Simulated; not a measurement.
Input and output of a single-point calculation on Al2GaSb3 as one 6-atom ordering (P3m1) on the zincblende lattice (a plane-wave code, HSE06). Cell and atoms come from a relaxation with r2SCAN.

The input:
```yaml
crystal:
  lattice:
    - [4.3609462385, 0.0, 0.0]
    - [-2.1804731193, 3.7766902271, 0.0]
    - [0.0, 0.0, 10.6609027845]
  atoms:
    - { symbol: Al, position: [0.0, 0.0, 0.0003723192] }
    - { symbol: Al, position: [0.6666666667, 0.3333333333, 0.6656698832] }
    - { symbol: Ga, position: [0.3333333333, 0.6666666667, 0.3335436611] }
    - { symbol: Sb, position: [0.6666666667, 0.3333333333, 0.9167231736] }
    - { symbol: Sb, position: [0.3333333333, 0.6666666667, 0.5827111196] }
    - { symbol: Sb, position: [0.0, 0.0, 0.2509798432] }
kpoints:
  mp_grid: { grid: [6, 6, 2] }
  band_path:
    path:
      - [0.0, 0.0, 0.0]
      - [0.5, 0.0, 0.0]
      - [0.3333333333, 0.3333333333, 0.0]
      - [0.0, 0.0, 0.5]
      - [0.5, 0.0, 0.5]
      - [0.3333333333, 0.3333333333, 0.5]
      - [-0.005208, 0.002604, 0.0]
    npoints: 1
hamiltonian:
  xc: hse06
scf:
  occupations: { method: fixed }
  n_extra_bands: 5
output:
  forces: true
  stress: true
  eigenvalues: true
  write_density: true
  write_potential: true
  elf: true
  volumetric_format: npy
```

Command: `dft run input.yaml --threads 4 --pin off --max-ram 6451MiB --backend cpu --events-out ev --progress --plain --runs-dir out`. It took 76 s on 4 threads of AMD EPYC 9R45 96-Core Processor (Zen 5), with other jobs on the host, load about 0.5 per core; peak host memory 3.6 GiB.

The log, with set-up remarks and timings taken out:
```
Pseudopotential: Al, paw, valence charge 3, recommended cutoff 420 eV (normal)
Pseudopotential: Ga, paw, valence charge 13, recommended cutoff 420 eV (normal)
Pseudopotential: Sb, paw, valence charge 15, recommended cutoff 420 eV (normal)
Functional definition: HSE06
  parameter a = 0.25
  parameter omega = 0.11/bohr
  exchange = pbe_x - a*pbe_x_sr(omega) + a*exact_x_sr(omega)
  correlation = pbe_c
Crystal: 6 atoms, lattice volume = 175.584 Å³
Basis set: ecut = 420 eV, 3437 PW (Γ)
Bands: 37, of which v1, the nominal top of the filled ones, is band 32 counted from 1 (31 counted from 0)
Symmetry: 6 space group operations
Space group: P3m1 (ITA 156)
k-points: 14 of 72 (time reversal used)
Exchange kernel: α = 0.2500, screened, ω = 0.2079 Å⁻¹, Wigner–Seitz truncation, v(0) = 1046.6382 eV·Å³, q-mesh 6×6×2
hybrid outer 1: dexx = +2.025e-2 eV, tail = 1.04e-4 eV
hybrid outer 2: dexx = +1.911e-6 eV, tail = 2.56e-8 eV, Δε = 5.42e-3 eV, ΔF = 4.86e-3 eV/Å
Free energy (F): -24326.958756 eV
Fermi energy:    6.195737 eV
--- Forces (eV/Å), atoms counted from 1 ---
  atom   1  Al      0.00000      0.00000    -0.00064
  atom   2  Al      0.00000      0.00000      0.01782
  atom   3  Ga      0.00000      0.00000    -0.01051
  atom   4  Sb      0.00000      0.00000    -0.00596
  atom   5  Sb      0.00000      0.00000      0.02411
  atom   6  Sb      0.00000      0.00000    -0.02479
--- Stress (GPa, compression-positive) ---
       -0.097745       0.000000       0.000000
        0.000000      -0.097745       0.000000
        0.000000       0.000000      -0.085315
  P = ⅓ Tr σ = -0.0936 GPa (-0.936 kbar)
```

The file bands.tsv (bands near the Fermi energy, numbered from 0, rounded):
```tsv
# k_distance	band_27	band_28	band_29	band_30	band_31	band_32	band_33	band_34	band_35
# fermi_ev = 6.195737
# [0, 0, 0] at k_distance = 0.000000
# [0.5, 0, 0] at k_distance = 0.831838
# [0.3333333333, 0.3333333333, 0] at k_distance = 1.312099
# [0, 0, 0.5] at k_distance = 2.316810
# [0.5, 0, 0.5] at k_distance = 3.148647
# [0.3333333333, 0.3333333333, 0.5] at k_distance = 3.628909
# [-0.005208, 0.002604, 0] at k_distance = 4.637228
# levels_relative_to = fermi_ev
0.000	-0.832	-0.832	-0.005	-0.005	0.000	1.203	2.023	2.138	3.666
0.832	-2.495	-2.474	-2.338	-1.570	-1.497	1.762	1.770	2.597	2.729
1.312	-3.722	-3.694	-1.827	-1.810	-1.806	2.221	2.534	2.590	5.974
2.317	-1.087	-0.463	-0.463	-0.265	-0.265	1.410	2.230	2.552	4.122
3.149	-3.031	-2.251	-2.204	-1.067	-1.055	1.550	2.024	2.135	3.428
3.629	-3.416	-3.366	-2.281	-2.271	-2.268	3.557	3.789	4.017	4.216
4.637	-0.833	-0.832	-0.009	-0.005	0.000	1.206	2.025	2.140	3.666
```
In order the rows are Γ, M, K, A, L, H, (-0.005, 0.003, 0).

Planar averages along the third cell vector, from rho_z.tsv and v_z.tsv (valence density with its augmentation; electrostatic potential energy of an electron, of which only differences have a meaning):

| z (Å) | ρ (e/Å³) | v_es (eV) |
| --- | --- | --- |
| 0.00 | 0.194 | 2.45 |
| 0.30 | 0.126 | 4.30 |
| 0.74 | 0.084 | 6.88 |
| 1.04 | 0.076 | 8.66 |
| 1.33 | 0.082 | 9.16 |
| 1.63 | 0.108 | 8.24 |
| 2.07 | 0.255 | 4.52 |
| 2.37 | 0.623 | 2.52 |
| 2.67 | 0.980 | 0.98 |
| 3.11 | 0.674 | -0.57 |
| 3.41 | 1.050 | 0.51 |
| 3.70 | 0.969 | 2.75 |
| 4.00 | 0.299 | 4.82 |
| 4.44 | 0.095 | 8.13 |
| 4.74 | 0.079 | 9.20 |
| 5.03 | 0.092 | 8.89 |
| 5.48 | 0.181 | 5.64 |
| 5.77 | 0.425 | 3.27 |
| 6.07 | 0.872 | 1.60 |
| 6.51 | 0.678 | -0.28 |
| 6.81 | 0.329 | 0.41 |
| 7.11 | 0.191 | 2.49 |
| 7.40 | 0.124 | 4.31 |
| 7.85 | 0.083 | 6.95 |
| 8.14 | 0.076 | 8.70 |
| 8.44 | 0.083 | 9.16 |
| 8.88 | 0.136 | 7.08 |
| 9.18 | 0.263 | 4.46 |
| 9.48 | 0.638 | 2.45 |
| 9.77 | 0.968 | 0.93 |
| 10.22 | 0.480 | -0.18 |
| 10.51 | 0.248 | 1.33 |

With HSE06 the gap is 1.20 eV and direct, at Γ. Edges are sought over the mesh and the listed points. The mean stress, -0.1 GPa, is small, and the program warns that its thresholds are loose for a hybrid's stress. The largest force is 0.02 eV/Å.

(Calculated; spin-unpolarised; the phase may be known or hypothetical.)

Spin-orbit coupling is left out, which matters wherever the heavy atoms make up the band edges.

The meshes of the hybrids are coarse, so their gaps aren't converged to the digits shown.
